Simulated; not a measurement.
**Cs₂NaYCl₆ single point**

The input, for the program (plane waves, PAW):

```yaml
crystal:
  lattice:
    - [0.0, 5.078533, 5.078533]
    - [5.078533, 0.0, 5.078533]
    - [5.078533, 5.078533, 0.0]
  atoms:
    - { symbol: Cl, position: [0.75, 0.25, 0.25] }
    - { symbol: Cl, position: [0.25, 0.75, 0.25] }
    - { symbol: Cl, position: [0.25, 0.75, 0.75] }
    - { symbol: Cl, position: [0.75, 0.25, 0.75] }
    - { symbol: Cl, position: [0.25, 0.25, 0.75] }
    - { symbol: Cl, position: [0.75, 0.75, 0.25] }
    - { symbol: "Y", position: [0.0, 0.0, 0.0] }
    - { symbol: Cs, position: [0.25, 0.25, 0.25] }
    - { symbol: Cs, position: [0.75, 0.75, 0.75] }
    - { symbol: Na, position: [0.5, 0.5, 0.5] }
  symmetry: { tolerance: 0.0003 }
kpoints:
  mp_grid: { grid: [5, 5, 5], shift: [0, 0, 0] }
  band_path:
    path:
      - [0.0, 0.0, 0.0]
      - [0.5, 0.0, 0.5]
      - [0.625, 0.25, 0.625]
      - [0.375, 0.375, 0.75]
      - [0.0, 0.0, 0.0]
      - [0.5, 0.5, 0.5]
      - [0.5, 0.25, 0.75]
      - [0.5, 0.0, 0.5]
    npoints: 8
magnetization:
  spin_polarized: false
scf:
  occupations: { method: fermi_dirac }
  lower_state_search: "off"
  max_iter: 200
hamiltonian:
  pseudopotentials: { kind: paw }
  xc: r2scan
basis:
  ecutwfc: 500
  fft_grid_basis: typed
output:
  forces: true
  stress: true
  eigenvalues: true
  bader: true
  populations: true
  elf: true
  write_potential: true
  volumetric_format: npy
  dos:
    e_range: [-12, 8]
    de: 0.05
    projected: { site_lists: { Cl: [Cl], Cs: [Cs], Na: [Na], "Y": ["Y"] } }
checkpoint:
  read: saved_state
```

The saved state is an earlier solution for the same cell, perhaps on another mesh. 

Excerpt of what it printed:

```
Free energy (F): -23245.3255 eV
Harris-Foulkes:  -23245.3255 eV  (|F-HF|=9.42e-8)
Internal energy: -23245.3255 eV  (E = F + TS)
E sigma→0 (E₀):  -23245.3255 eV
Fermi energy:    6.0744 eV
--- Per-component energies (eV) ---
  E_band       = -528.2792
  E_kinetic    = 1693.1371
  E_local      = -3988.5881  (includes V_loc(G=0)·N_el)
  E_nonlocal   = 394.8786
  E_hartree    = 1394.1942
  E_xc         = -1165.4791
  E_vxc        = -1374.6870  (∫ρ·V_xc dr)
  E_paw        = -17295.4456  (= ΣΔE_a)
  E_vpaw       = -113.5841  (= ΣTr[D̂ρ^β])
  E_aug_tail   = 0.0002  (compensation charges beyond the density's cutoff)
  E_vtau       = 72.1784  (kinetic-family band-sum trace: ∫τ·v_τ [+ j·A + Jᵃ·Aᵃ] dr)
  E_ewald      = -4277.1238
  E_core_change = -0.8989  (= ΣΔE_core)
  E_smearing   =  0.0000  (= −TS)
--- Forces (eV/Å), atoms counted from 1 ---
  atom   1  Cl     0.1892     0.0000     0.0000
  atom   2  Cl     0.0000     0.1892     0.0000
  atom   3  Cl    -0.1892     0.0000     0.0000
  atom   4  Cl     0.0000    -0.1892     0.0000
  atom   5  Cl     0.0000     0.0000     0.1892
  atom   6  Cl     0.0000     0.0000    -0.1892
  atom   7  Y      0.0000     0.0000     0.0000
  atom   8  Cs     0.0000     0.0000     0.0000
  atom   9  Cs     0.0000     0.0000     0.0000
  atom  10  Na     0.0000     0.0000     0.0000
--- Stress (GPa, compression-positive) ---
        6.1533       0.0000       0.0000
        0.0000       6.1533       0.0000
        0.0000       0.0000       6.1533
  P = ⅓ Tr σ = 6.1533 GPa (61.533 kbar)
--- Bader charges: 10 sites ---
  site symbol  charge [e]  shift [e]
     0     Cl     -0.7875     0.0002
     1     Cl     -0.7875     0.0002
     2     Cl     -0.7875     0.0002
     3     Cl     -0.7875     0.0002
     4     Cl     -0.7875     0.0002
     5     Cl     -0.7875     0.0002
     6      Y      2.1331     0.0002
     7     Cs      0.8663     0.0000
     8     Cs      0.8663     0.0000
     9     Na      0.8595     0.0009
```

Origin: a known structure type with other elements, at an estimated volume, so it need not be a known compound.

Run time: the run behind this (10 atoms in its input) needed 3.1 min (wall time) on one thread (processor not recorded). The program was a development build.
